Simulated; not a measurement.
**The black phosphorene monolayer under a gate**

How does the black phosphorene monolayer take up charge from its gate?

Program: an electronic-structure code. Level of theory: plane-wave DFT, PBE-D3(BJ), built-in PAW. Results are calculated unless marked as measured.

## (1) The starting structure

The cell holds 4 atoms: 4 P. Its edges and angles: a = 4.620 Å, b = 3.300 Å, c = 35.440 Å, α = 90.0°, β = 90.0°, γ = 90.0°. Vacuum lies along c.

## (2) Relaxation

The starting cell is a guess, so the in-plane lattice and the atoms are relaxed first, with the slab cut off from its images along the normal.

input.yaml

```yaml
crystal:
  lattice:
    - [4.62, 0.0, 0.0]
    - [0.0, 3.3, 0.0]
    - [0.0, 0.0, 35.4400000008]
  atoms:
    - { symbol: P, position: [0.09, 0.0, 0.4683972912] }
    - { symbol: P, position: [0.41, 0.5, 0.4712189616] }
    - { symbol: P, position: [0.91, 0.0, 0.5316027088] }
    - { symbol: P, position: [0.59, 0.5, 0.5287810384] }
  periodic: [true, true, false]
kpoints:
  mp_grid: { grid: [8, 10, 1] }
hamiltonian:
  xc: pbe
  dispersion: d3bj
scf:
  occupations: { method: fermi_dirac, width: 0.05 }
  convergence: { dr2_threshold: 1.0e-09 }
relax:
  f_tol: 0.004
  max_steps: 90
  cell: {}
output:
  write_potential: true
  write_density: true
  volumetric_format: npy
```

Started as:

```
$ dft run input.yaml --threads 4 --pin off --max-ram 8192MiB --backend cpu --events-out ev --progress --plain --runs-dir out
```

Numbers of over 12 decimals in the logs are rounded to 6 here.

What it wrote:

```text
Warning: relax.cell: scf.convergence.dr2_threshold = 1e-9 eV is looser than the 2.66991328131e-10 eV advised for a relaxation that steers and ends on the stress (1e-10 eV for each atom of the cell: 4, times the square of relax.cell.stress_2d_tol = 0.05 N/m over 12.2 Å (the atoms' height at the walk's start and 5 Å past either face), 4.085e-2 GPa, over a crystal's default 0.05). What an SCF threshold leaves in a stress goes as its square root, and in the free energy as the threshold itself, and one threshold admits the most on a small cell: [figures from the program's tests cut] Set scf.convergence.dr2_threshold to 2.66991328131e-10 eV or tighter. [rest of the remark cut]
Engine: dft, x86_64-unknown-linux-gnu
Pseudopotentials: kind: paw
Pseudopotential: P, paw, valence charge 5, recommended cutoff 420 eV (normal), P.paw
Functional definition: PBE
  parameter kappa = 0.804
  parameter beta = 0.066725
  exchange = pbe_x(kappa = kappa, mu = beta*pi^2/3)
  correlation = pbe_c(beta = beta)
Crystal: 4 atoms, lattice volume = 540.318 Å³
Basis set: ecut = 420 eV, 10667 PW (Γ), exchange–correlation on 64×48×480 points (8 copies of the dense FFT grid, shifted against one another)
Bands: 14, of which v1, the nominal top of the filled ones, is band 10 counted from 1 (9 counted from 0)
Symmetry: 4 space group operations
Space group: P2/m (ITA 10), of the structure as read, at distance tolerance 8.1e-5 Å
k-points: 30 of 80
Non-local potential: P, projectors of the file, l = 0: 2, l = 1: 2, l = 2: 2
PAW form: soft (Blöchl's): semilocal exchange-correlation on the pseudo side does not see the compensation charge
PAW one-centre angular grid: P, 110 points (default); XC on 64 Gauss nodes
Initial density: superposition of atomic densities (neutral atoms: chi_scale 0, normalization atom), corrected by the library's trained network
Initial wavefunctions: pseudopotential atomic-orbital guess
Functional: x = pbe(κ = 0.804, μ = 0.219515), c = pbe(β = 0.066725)
SCF iter   1: F=—  HF=-3023.497181 eV  |F-HF|=—  |Δ(HF+E_count)|=         —  Δρ=1.02e-3  dr2=8.61e-3  ethr=1.77e-3  ⟨swp⟩=13.5  Hψ=4395  notcnv=0
preconditioner: auto → Resta (q_TF=auto, 1.575 Å⁻¹)  ε∞=1.7  [insulator: Δε(μ)=0.638 eV  Ē_g=8.706 eV  σ=0.050 eV  W_gap=1.00  n_scr=34 (ndim 8)  ℏωp=7.1 eV  f_vac=0.806  D(μ)=0.00/eV (n_scr^D=0)  ε∞_Penn≈1.7  vacuum switching on, ρ_ref=5.5e-3 e/Å³]
SCF iter   2: F=—  HF=-3023.495610 eV  |F-HF|=—  |Δ(HF+E_count)|=   1.57e-3  Δρ=4.38e-4  dr2=8.11e-4  ethr=4.31e-5  ⟨swp⟩=3.4  Hψ=1279  notcnv=0
SCF iter   3: F=—  HF=-3023.495683 eV  |F-HF|=—  |Δ(HF+E_count)|=   7.23e-5  Δρ=1.98e-4  dr2=1.51e-4  ethr=4.06e-6  ⟨swp⟩=2.9  Hψ=802  notcnv=0
SCF iter   4: F=—  HF=-3023.495768 eV  |F-HF|=—  |Δ(HF+E_count)|=   8.58e-5  Δρ=3.75e-5  dr2=7.63e-6  ethr=7.53e-7  ⟨swp⟩=2.8  Hψ=878  notcnv=0
SCF iter   5: F=—  HF=-3023.495763 eV  |F-HF|=—  |Δ(HF+E_count)|=   5.50e-6  Δρ=8.04e-6  dr2=2.63e-7  ethr=3.82e-8  ⟨swp⟩=2.9  Hψ=862  notcnv=0
SCF iter   6: F=—  HF=-3023.495792 eV  |F-HF|=—  |Δ(HF+E_count)|=   2.87e-5  Δρ=3.05e-6  dr2=1.30e-7  ethr=1.31e-9  ⟨swp⟩=2.9  Hψ=855  notcnv=0
SCF iter   7: F=—  HF=-3023.495792 eV  |F-HF|=—  |Δ(HF+E_count)|=   2.31e-8  Δρ=5.88e-7  dr2=2.34e-9  ethr=6.49e-10  ⟨swp⟩=2.9  Hψ=796  notcnv=0
SCF iter   8: F=-3023.495792 eV  HF=-3023.495792 eV  |F-HF|=1.02e-9  |Δ(HF+E_count)|=   5.70e-9  Δρ=1.44e-7  dr2=7.69e-11  ethr=5.00e-12  ⟨swp⟩=11.8  Hψ=3498  notcnv=0
SCF 1 converged in 8 iterations: F = -3023.495792 eV  dr2 = 7.69e-11
  greatest PAW one-centre occupation: 0.815 electrons in one spin orbital (limit 2), on the P atom at site 2 (counted from 0), in its partial waves of l = 0
relax step   1: F+E_penalty+E_count = -3023.49579152 eV  Δ(F+E_penalty+E_count) = +0.000e0 eV  max|allowed force component| = 1.090e0 eV/Å  Δτ_max = 0.0000 Å  P = -0.959 N/m  Ω = 540.318 Å³  fix = [c, alpha, beta]  reactions: c +0.000 N/m; beta +0.000 N/m/rad  (8 SCF iters, accepted)
Crystal: 4 atoms, lattice volume = 532.148 Å³
Basis set: ecut = 420 eV, 10515 PW (Γ), exchange–correlation on 64×48×480 points (8 copies of the dense FFT grid, shifted against one another)
Initial density: handed on by an earlier stage of this run
Initial wavefunctions: those handed on with the density
iter 1 solved again at ethr=3.81e-4 eV; its pass at ethr=3.10e-3 eV (dr2=7.63e-2 eV) is discarded
SCF iter   1: F=—  HF=-3023.557829 eV  |F-HF|=—  |Δ(HF+E_count)|=         —  Δρ=3.56e-3  dr2=7.72e-2  ethr=3.81e-4  ⟨swp⟩=2.2  Hψ=5008  notcnv=0
preconditioner: auto → Resta (q_TF=auto, 1.579 Å⁻¹)  ε∞=1.7  [insulator: Δε(μ)=0.748 eV  Ē_g=8.786 eV  σ=0.050 eV  W_gap=1.00  n_scr=34 (ndim 8)  ℏωp=7.2 eV  f_vac=0.803  D(μ)=0.00/eV (n_scr^D=0)  ε∞_Penn≈1.7  vacuum switching on, ρ_ref=5.6e-3 e/Å³]
SCF iter   2: F=—  HF=-3023.534781 eV  |F-HF|=—  |Δ(HF+E_count)|=   2.30e-2  Δρ=1.64e-3  dr2=1.14e-2  ethr=3.81e-4  ⟨swp⟩=3.0  Hψ=860  notcnv=0
SCF iter   3: F=—  HF=-3023.533224 eV  |F-HF|=—  |Δ(HF+E_count)|=   1.56e-3  Δρ=5.27e-4  dr2=2.23e-3  ethr=5.69e-5  ⟨swp⟩=2.9  Hψ=864  notcnv=0
SCF iter   4: F=—  HF=-3023.532834 eV  |F-HF|=—  |Δ(HF+E_count)|=   3.89e-4  Δρ=1.85e-4  dr2=1.20e-4  ethr=1.11e-5  ⟨swp⟩=3.0  Hψ=790  notcnv=0
SCF iter   5: F=—  HF=-3023.532858 eV  |F-HF|=—  |Δ(HF+E_count)|=   2.44e-5  Δρ=2.49e-5  dr2=2.82e-6  ethr=6.00e-7  ⟨swp⟩=2.7  Hψ=811  notcnv=0
SCF iter   6: F=—  HF=-3023.532870 eV  |F-HF|=—  |Δ(HF+E_count)|=   1.20e-5  Δρ=5.71e-6  dr2=4.70e-7  ethr=1.41e-8  ⟨swp⟩=3.3  Hψ=936  notcnv=0
SCF iter   7: F=—  HF=-3023.532898 eV  |F-HF|=—  |Δ(HF+E_count)|=   2.74e-5  Δρ=1.66e-6  dr2=1.59e-8  ethr=2.35e-9  ⟨swp⟩=2.3  Hψ=689  notcnv=0
SCF iter   8: F=-3023.532898 eV  HF=-3023.532898 eV  |F-HF|=8.14e-10  |Δ(HF+E_count)|=   8.57e-9  Δρ=3.13e-7  dr2=5.25e-10  ethr=5.00e-12  ⟨swp⟩=10.3  Hψ=4137  notcnv=0
SCF 2 converged in 8 iterations: F = -3023.532898 eV  dr2 = 5.25e-10
  greatest PAW one-centre occupation: 0.813 electrons in one spin orbital (limit 2), on the P atom at site 3 (counted from 0), in its partial waves of l = 0
relax step   2: F+E_penalty+E_count = -3023.53289779 eV  Δ(F+E_penalty+E_count) = -3.711e-2 eV  max|allowed force component| = 4.848e-1 eV/Å  Δτ_max = 0.1071 Å  P = -0.417 N/m  Ω = 532.148 Å³  energy of the carried Pulay correction = +1.530e-4 eV  fix = [c, alpha, beta]  reactions: c +0.000 N/m; beta +0.000 N/m/rad  (8 SCF iters, accepted)
Crystal: 4 atoms, lattice volume = 528.741 Å³
Basis set: ecut = 420 eV, 10439 PW (Γ), exchange–correlation on 64×48×480 points (8 copies of the dense FFT grid, shifted against one another)
[...]
SCF iter   7: F=—  HF=-3023.612889 eV  |F-HF|=—  |Δ(HF+E_count)|=   1.50e-8  Δρ=1.31e-6  dr2=7.16e-9  ethr=1.35e-9  ⟨swp⟩=2.9  Hψ=825  notcnv=0
SCF iter   8: F=-3023.612889 eV  HF=-3023.612889 eV  |F-HF|=4.36e-10  |Δ(HF+E_count)|=   7.39e-9  Δρ=2.37e-7  dr2=4.12e-10  ethr=5.00e-12  ⟨swp⟩=12.4  Hψ=3728  notcnv=0
SCF 3 converged in 8 iterations: F = -3023.612889 eV  dr2 = 4.12e-10
  greatest PAW one-centre occupation: 0.810 electrons in one spin orbital (limit 2), on the P atom at site 2 (counted from 0), in its partial waves of l = 0
relax step   3: F+E_penalty+E_count = -3023.61288939 eV  Δ(F+E_penalty+E_count) = -7.999e-2 eV  max|allowed force component| = 1.298e-1 eV/Å  Δτ_max = 0.0697 Å  P = -0.069 N/m  Ω = 528.741 Å³  energy of the carried Pulay correction = +2.175e-4 eV  fix = [c, alpha, beta]  reactions: c +0.000 N/m; beta -0.000 N/m/rad  (8 SCF iters, accepted)
[...]
relax step   4: F+E_penalty+E_count = -3023.61974501 eV  Δ(F+E_penalty+E_count) = -6.856e-3 eV  max|allowed force component| = 9.756e-2 eV/Å  Δτ_max = 0.0189 Å  P = +0.040 N/m  Ω = 522.276 Å³  energy of the carried Pulay correction = +3.411e-4 eV  fix = [c, alpha, beta]  reactions: c +0.000 N/m; beta -0.000 N/m/rad  (7 SCF iters, accepted)
[...]
relax step   5: F+E_penalty+E_count = -3023.60278230 eV  Δ(F+E_penalty+E_count) = +1.696e-2 eV  max|allowed force component| = 3.206e-1 eV/Å  Δτ_max = 0.0471 Å  P = -0.103 N/m  Ω = 520.608 Å³  energy of the carried Pulay correction = +3.732e-4 eV  fix = [c, alpha, beta]  (8 SCF iters, rejected (line search))
[...]
relax step   6: F+E_penalty+E_count = -3023.62246484 eV  Δ(F+E_penalty+E_count) = -2.720e-3 eV  max|allowed force component| = 3.556e-2 eV/Å  Δτ_max = 0.0147 Å  P = +0.013 N/m  Ω = 520.048 Å³  energy of the carried Pulay correction = +3.840e-4 eV  fix = [c, alpha, beta]  reactions: c -0.000 N/m; beta -0.000 N/m/rad  (8 SCF iters, accepted)
[...]
relax step   7: F+E_penalty+E_count = -3023.62281820 eV  Δ(F+E_penalty+E_count) = -3.534e-4 eV  max|allowed force component| = 1.175e-2 eV/Å  Δτ_max = 0.0042 Å  P = -0.008 N/m  Ω = 518.902 Å³  energy of the carried Pulay correction = +4.062e-4 eV  fix = [c, alpha, beta]  reactions: c +0.000 N/m; beta -0.000 N/m/rad  (7 SCF iters, accepted)
[...]
relax step   8: F+E_penalty+E_count = -3023.62283877 eV  Δ(F+E_penalty+E_count) = -2.057e-5 eV  max|allowed force component| = 1.031e-3 eV/Å  Δτ_max = 0.0008 Å  P = -0.001 N/m  Ω = 518.793 Å³  energy of the carried Pulay correction = +4.083e-4 eV  fix = [c, alpha, beta]  reactions: c +0.000 N/m; beta -0.000 N/m/rad  (5 SCF iters, accepted)
Basis set: ecut = 420 eV, 10235 PW (Γ), exchange–correlation on 60×48×480 points (8 copies of the dense FFT grid, shifted against one another)
Initial wavefunctions: pseudopotential atomic-orbital guess (no wavefunctions were taken with the density)
iter 1 solved again at ethr=8.34e-7 eV; its pass at ethr=3.10e-3 eV (dr2=1.67e-4 eV) is discarded
SCF iter   1: F=—  HF=-3023.622569 eV  |F-HF|=—  |Δ(HF+E_count)|=         —  Δρ=1.02e-5  dr2=5.38e-8  ethr=8.34e-7  ⟨swp⟩=5.2  Hψ=6295  notcnv=0
eigensolver tolerance schedule: the retry pair's looser diagonalisation over-reported the residual by 3101.23 of it (diagonalisation noise at 5.04 of the residual, at the tolerance the schedule requests for it); recorded, not acted on — ethr = c·dr2/N_el stays at c = 1.0e-1
preconditioner: auto → Resta (q_TF=auto, 1.586 Å⁻¹)  ε∞=1.7  [insulator: Δε(μ)=0.732 eV  Ē_g=8.853 eV  σ=0.050 eV  W_gap=1.00  n_scr=34 (ndim 8)  ℏωp=7.3 eV  f_vac=0.804  D(μ)=0.00/eV (n_scr^D=0)  ε∞_Penn≈1.7  vacuum switching on, ρ_ref=5.7e-3 e/Å³]
SCF iter   2: F=—  HF=-3023.622590 eV  |F-HF|=—  |Δ(HF+E_count)|=   2.16e-5  Δρ=5.27e-6  dr2=1.72e-8  ethr=2.69e-10  ⟨swp⟩=4.8  Hψ=1440  notcnv=0
SCF iter   3: F=—  HF=-3023.622591 eV  |F-HF|=—  |Δ(HF+E_count)|=   1.32e-7  Δρ=1.68e-6  dr2=3.79e-9  ethr=8.58e-11  ⟨swp⟩=2.4  Hψ=808  notcnv=0
SCF iter   4: F=-3023.622591 eV  HF=-3023.622591 eV  |F-HF|=3.81e-10  |Δ(HF+E_count)|=   1.44e-8  Δρ=1.73e-7  dr2=2.25e-10  ethr=5.00e-12  ⟨swp⟩=11.8  Hψ=4111  notcnv=0
SCF 9 converged in 4 iterations: F = -3023.622591 eV  dr2 = 2.25e-10
relax step   9: F+E_penalty+E_count = -3023.62259054 eV  Δ(F+E_penalty+E_count) = +2.482e-4 eV  max|allowed force component| = 1.071e-3 eV/Å  Δτ_max = 0.0000 Å  P = -0.006 N/m  Ω = 518.793 Å³  fix = [c, alpha, beta]  reactions: c +0.000 N/m; beta -0.000 N/m/rad  stress off target by 9.13e-3 N/m on what of the cell is left free  SCF on the basis re-selected at this cell (its energy is not comparable with the rows above)  (4 SCF iters)
basis re-selected at this cell: Δ(F+E_penalty+E_count) = +2.482e-4 eV, ΔP = -0.004 N/m vs the last step (what re-selecting the basis moved, of the pressure what is left beyond the Pulay correction that the steps carried, after the strain that the cell walked since its last selection, with what the two solves' SCF thresholds leave and, on support functions, any second-order correction that the steps lacked; it is no measure of the basis error at this ecutwfc). The dense FFT grid was sized anew with the basis: this SCF ran on 30×24×240 points, the steps before it on 32×24×240, so part of this shift can come from that change (see relax.cell in the input reference). [rest of the remark cut]
SCF converged after 4 iterations
Free energy (F): -3023.622591 eV
Harris-Foulkes:  -3023.622591 eV  (|F-HF|=3.81e-10)
Internal energy: -3023.622567 eV  (E = F + TS)
E sigma→0 (E₀):  -3023.622579 eV
Entropy (-TS):   -0.000024 eV (-0.006 meV/atom)
Fermi energy:    -4.540379 eV
--- Per-component energies (eV) ---
  E_band       = -222.660218
  E_kinetic    = 280.069835
  E_local      = -18732.109634  (includes V_loc(G=0)·N_el)
  E_nonlocal   = 135.742816
  E_hartree    = 9182.645038
  E_xc         = -244.870899
  E_vxc        = -241.516464  (∫ρ·V_xc dr)
  E_paw        = -2277.348467  (= ΣΔE_a)
  E_vpaw       = -30.137468  (= ΣTr[D̂ρ^β])
  E_aug_tail   = 0.000013  (compensation charges beyond the density's cutoff)
  E_ewald      = 8633.237492
  E_disp       = -0.988759  (pairwise vdW)
  E_smearing   = -0.000024  (= −TS)
  E_closure    = 0.000000  (closes the sum)
  Σ components = -3023.622591   (vs F -3023.622591, Δ=0.00e0)
--- Forces (eV/Å), atoms counted from 1 ---
  atom   1  P      0.00021963    -0.00000000    -0.00107093
  atom   2  P     -0.00031248     0.00000000    -0.00076383
  atom   3  P     -0.00021963     0.00000000     0.00107093
  atom   4  P      0.00031248    -0.00000000     0.00076383
  max |Σ_I F_I| component: 0.00e0 eV/Å
--- 2D stress c σ (N/m, compression-positive) ---
       -0.009127      -0.000000       0.000000
       -0.000000      -0.002001       0.000000
        0.000000       0.000000      -0.000000
  P = ½ c Tr σ = -0.0056 N/m
--- Band table (eV; the first three rows and the last of 30) ---
  k-point 0: bands = [... 6 lower, -8.3934, -6.7941, -6.6999, -4.9220, -4.1898, -3.3690, -2.2194, -1.4794]
  k-point 1: bands = [... 6 lower, -9.0105, -7.3104, -6.7350, -4.9462, -4.0748, -2.4152, -2.1297, -1.3378]
  k-point 2: bands = [... 6 lower, -9.1992, -7.8878, -6.6222, -5.1734, -3.7346, -3.2437, -0.9927, -0.6993]
  k-point 29: bands = [... 6 lower, -9.7794, -9.7794, -6.2225, -6.2224, -2.5265, -2.5264, -0.6848, -0.6847]
  the weakly bound empty levels are not read free of the cell's end (no_gap_told)
--- Relaxed structure (8 steps of the walk, 7 accepted, 1 SCFs on fresh bases) ---
  F+E_penalty+E_count = -3023.62259054 eV   max|allowed force component| = 1.071e-3 eV/Å   (the final SCF, on the basis selected at the relaxed cell)
  cell:  # Å, volume = 518.7929 Å³
    - [4.442216, 0.0, 0]
    - [0.0, 3.295343, 0.0]
    - [0, 0.0, 35.4400000008]
  atoms:
    - { symbol: P, position: [0.082597, 0.0, 0.470052] }
    - { symbol: P, position: [0.417406, 0.5, 0.470051] }
    - { symbol: P, position: [0.917403, 0.0, 0.529948] }
    - { symbol: P, position: [0.582594, 0.5, 0.529949] }
```

Elapsed: 22 s, on 4 threads of Intel Xeon Platinum 8559C (Emerald Rapids), shared host; peak memory 0.89 GiB.

Relaxation path:

| step | energy less that of the first step (eV) | largest force component (eV/Å) | volume (Å³) |
| --- | --- | --- | --- |
| 1 | 0.0000 | 1.0899 | 540.32 |
| 2 | -0.0371 | 0.4848 | 532.15 |
| 3 | -0.1171 | 0.1298 | 528.74 |
| 4 | -0.1240 | 0.0976 | 522.28 |
| 5 | -0.1070 | 0.3206 | 520.61 |
| 6 | -0.1267 | 0.0356 | 520.05 |
| 7 | -0.1270 | 0.0118 | 518.90 |
| 8 | -0.1270 | 0.0010 | 518.79 |
| 9* | -0.1268 | 0.0011 | 518.79 |

Relaxation steps marked * repeat the geometry before them on a plane-wave basis chosen anew for their cell, so energy and pressure can jump there. Relaxation step 5 was tried and not accepted.

The run keeps the 4 symmetry operations that it works with, so distortions that break them were not tested.

| cell as run | before | after | change |
| --- | --- | --- | --- |
| a (Å) | 4.620 | 4.442 | -3.8 % |
| b (Å) | 3.300 | 3.295 | -0.1 % |

The atoms that moved most (Å, along periodic axes as changes of fractional coordinates times the final cell, across vacuum about the mean position):

| atom | dx | dy | dz | length |
| --- | --- | --- | --- | --- |
| P1 | -0.033 | 0.000 | 0.059 | 0.067 |
| P3 | 0.033 | 0.000 | -0.059 | 0.067 |
| P2 | 0.033 | 0.000 | -0.041 | 0.053 |
| P4 | -0.033 | 0.000 | 0.041 | 0.053 |

The lattice constant a goes from 4.620 to 4.442 Å.

[end of part 1 of 3]

[Logs are printed without paths, hosts, clocks, repeated set-up lines and the standing remarks that a program may print on its own settings, such as how far it seeks lower states.]

[Hosts, paths, dates, database ids (printed as entryN), source tags and the programs' standing remarks are cut or masked in the printed files.]

[Maps of the electrostatic potential energy from the program leave out the sawtooth potential of an applied field or a dipole correction, so their vacuum need not be flat; planar profiles and work functions include it.]
